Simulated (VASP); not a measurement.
# VASP 6.6.1 run: Be2C

INCAR

```
PREC = Accurate
LREAL = .FALSE.
EDIFF = 1E-7
NBANDS = 11
LWAVE = .FALSE.
LCHARG = .FALSE.
ISIF = 2
SIGMA = 0.01
LASPH = .TRUE.
NELM = 120
ISMEAR = 0
METAGGA = R2SCAN
ENCUT = 520
NSW = 0
ALGO = Normal
IBRION = -1
```

KPOINTS

```
KPOINTS created by Atomic Simulation Environment
0
Gamma
10 10 10
0 0 0
```

POSCAR

```
C  Be
 1.0000000000000000
     0.0464986634000000    2.1529721609000001    2.1529721609000001
     2.1529721609000001    0.0464986634000000    2.1529721609000001
     2.1529721609000001    2.1529721609000001    0.0464986634000000
 C   Be
   1   2
Cartesian
  0.0000000000000000  0.0000000000000000 -0.0000000000000000
  1.0910136547713847  1.0910136547713847  1.0910136547713849
  3.2614293304286148  3.2614293304286148  3.2614293304286144
```

The recommended PBE PAW datasets give the neutral cell 8 valence electrons.

Command

```
mpirun -np 1 vasp_std
```

Q: Predict the outcome of this run.

A: It converged. Results: gap between bands v and c on the k mesh 1.49 eV; least direct gap on the k mesh 4.07 eV; pressure 11.1 GPa. Band v is the last that the valence electrons fill when counted band by band, and c is the next.

OSZICAR

```
N       E                     dE             d eps       ncg     rms          rms(c)
DAV:   1     0.439248633608E+00    0.43925E+00   -0.41423E+03  2560   0.691E+02
DAV:   2    -0.209663703773E+02   -0.21406E+02   -0.20259E+02  3407   0.127E+02
DAV:   3    -0.216377276416E+02   -0.67136E+00   -0.66879E+00  3334   0.173E+01
DAV:   4    -0.216408715597E+02   -0.31439E-02   -0.31429E-02  2971   0.134E+00
DAV:   5    -0.216408852188E+02   -0.13659E-04   -0.13659E-04  3277   0.795E-02    0.534E+00
DAV:   6    -0.193466498064E+02    0.22942E+01   -0.25878E+00  2854   0.830E+00    0.266E+00
DAV:   7    -0.193899116182E+02   -0.43262E-01   -0.30820E-01  3168   0.355E+00    0.150E+00
DAV:   8    -0.194199340322E+02   -0.30022E-01   -0.35839E-02  2662   0.161E+00    0.164E-01
DAV:   9    -0.194199851159E+02   -0.51084E-04   -0.31432E-04  3293   0.147E-01    0.639E-02
DAV:  10    -0.194200553441E+02   -0.70228E-04   -0.10743E-04  2712   0.986E-02    0.761E-03
DAV:  11    -0.194200560097E+02   -0.66559E-06   -0.19928E-06  3283   0.936E-03    0.308E-03
DAV:  12    -0.194200549879E+02    0.10219E-05   -0.94286E-07  2791   0.874E-03    0.535E-04
DAV:  13    -0.194200550347E+02   -0.46875E-07   -0.86079E-09  1912   0.899E-04
   1 F= -.19420055E+02 E0= -.19420055E+02  d E =-.147327E-61
```

Standard output (part)

```
POSCAR found type information on POSCAR C Be
 POSCAR found :  2 types and       3 ions
 LDA part: xc-table for (None), standard interpolation
 POSCAR, INCAR and KPOINTS ok, starting setup
 WAVECAR not read
 entering main loop
```

On sound settings r²SCAN gives a gap of 1.49 eV on its mesh and a pressure of 11.1 GPa for the intended cell.

Time and hardware: the VASP run behind this (3 atoms in its input) took 44 s (wall time) on one MPI rank of Intel Xeon Platinum 8488C. The host was shared with other jobs.
